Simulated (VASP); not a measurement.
A run of VASP 6.6.1 is set up as follows.

File INCAR:

```
PREC = Accurate ; ENCUT = 520
EDIFF = 1E-6 ; ISMEAR = 0
SIGMA = 0.02 ; LREAL = False
LASPH = True ; NELM = 100
ALGO = Fast ; ISIF = 2
LWAVE = False ; LCHARG = False
LDIPOL = True ; IDIPOL = 3
DIPOL = 0.5 0.5 0.280 ; GGA = PE
NBANDS = 27
```

The input KPOINTS:

```
Automatic mesh
0
Gamma
  6 6 1
```

File POSCAR:

```
CaHCl
1.0
    3.7089123316      0.0000000000      0.0000000000
    0.0000000000      3.7089123316      0.0000000000
    0.0000000000      0.0000000000     33.9694808722
Ca H Cl
2 2 2
Direct
    0.0000000000      0.5000000000      0.3191266334
    0.5000000000      0.0000000000      0.2401989586
    0.0000000000      0.0000000000      0.2796627960
    0.5000000000      0.5000000000      0.2796627960
    0.0000000000      0.5000000000      0.2046387165
    0.5000000000      0.0000000000      0.3546868755
```

Potentials or basis: VASP PAW PBE potentials, release 64 (Ca_sv, H, Cl).

Run with:

```sh
$ cat potpaw_PBE.64/Ca_sv/POTCAR potpaw_PBE.64/H/POTCAR potpaw_PBE.64/Cl/POTCAR > POTCAR
$ mpirun -np 1 vasp_std > vasp.out
```

Task: What does it give for the largest force?

Result: 0.019 eV/Å.

Task: What does it give for the band gap on the k mesh?

Result: 3.95 eV, direct.

Forces on the atoms (eV/Å):
```
Ca   0.000  0.000  0.001
Ca   0.000  0.000 -0.001
H    0.000  0.000  0.000
H    0.000  0.000  0.000
Cl   0.000  0.000 -0.019
Cl   0.000  0.000  0.019
```

The PBE single point behind this (6 atoms in its input) took 3.8 min on one MPI rank of Intel Xeon 6975P-C (Granite Rapids). The host was shared, so the time is rough.
